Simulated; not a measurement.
# Calculated field gradients at the nuclei for VO₂ under strain

The cell is a COD entry, relaxed with PBE at fixed cell and then changed (z compressed by 1 %, ions relaxed).

```yaml
crystal:
  lattice:
    - [5.34887, 0.00000, 0.00000]
    - [0.00000, 4.51700, 0.00000]
    - [-2.29198, 0.00000, 4.81322]
  atoms:
    - { symbol: V, position: [0.24656, 0.00630, 0.23424] }
    - { symbol: V, position: [0.75344, 0.50630, 0.26576] }
    - { symbol: V, position: [0.75344, 0.99370, 0.76576] }
    - { symbol: V, position: [0.24656, 0.49370, 0.73424] }
    - { symbol: O, position: [0.10146, 0.79613, 0.89585] }
    - { symbol: O, position: [0.89854, 0.29613, 0.60415] }
    - { symbol: O, position: [0.89854, 0.20387, 0.10415] }
    - { symbol: O, position: [0.10146, 0.70387, 0.39585] }
    - { symbol: O, position: [0.40078, 0.30301, 0.09753] }
    - { symbol: O, position: [0.59922, 0.80301, 0.40247] }
    - { symbol: O, position: [0.59922, 0.69699, 0.90247] }
    - { symbol: O, position: [0.40078, 0.19699, 0.59753] }
```

Atoms are numbered from 1 in the order listed; like atoms form one site, named after its first atom.

All values are calculated (DFT, PBE, plane waves and PAW, scalar-relativistic, collinear spin, 420 eV cutoff, Γ-centred 8×8×8 k-points, Fermi–Dirac smearing 0.05 eV), not measured. Start moments as typed (μB): 1 on each V, none on the rest.

Conventions: |V_zz| ≥ |V_yy| ≥ |V_xx|, η = (V_xx − V_yy)/V_zz, C_Q = eQV_zz/h.

⁵¹V: I = 7/2, Q = -52.00 mb; O-17: I = 5/2, Q = -25.58 mb. Quadrupole moments are those of Pyykkö's year-2017 table.

```csv
site,atoms (order as listed),first shell,V_zz (10²¹ V/m²),η,C_Q (MHz)
V,"1, 2, 3, 4",6 O at 1.88–1.95 Å,-0.93,0.15,1.17
O5,"5, 6, 7, 8",3 V at 1.89–1.95 Å,-2.75,0.70,1.70
O9,"9, 10, 11, 12",3 V at 1.88–1.95 Å,-2.69,0.80,1.67
```

At O5 V_zz stands upright on the plane through its three neighbours (within 8°).

With no gap above 0.1 eV, as in a metal, the gradients converge slowly in k; expect changes of a tenth or more on a denser mesh. Semilocal functionals can leave a metal where correlation in the d or f shell opens a gap in the real compound, and that would change the values at and beside V. At this changed cell the PBE pressure is 6 GPa. All moments are parallel here, as the start or the cell imposes; many such compounds order antiparallel, where fields and spin densities carried over to other atoms largely cancel. The magnetic order is the one that the run reached from its start moments, not necessarily the measured one.

The relaxation (6 steps) took 3 min of wall time (11 min of CPU time) and 2.4 GiB at its peak, on 4 threads of AMD EPYC 7B13 (Zen 3) (x86_64; 8 cores open to the job, memory cap 8.0 GiB, no GPU), a shared host with a load of 0.1 a core.
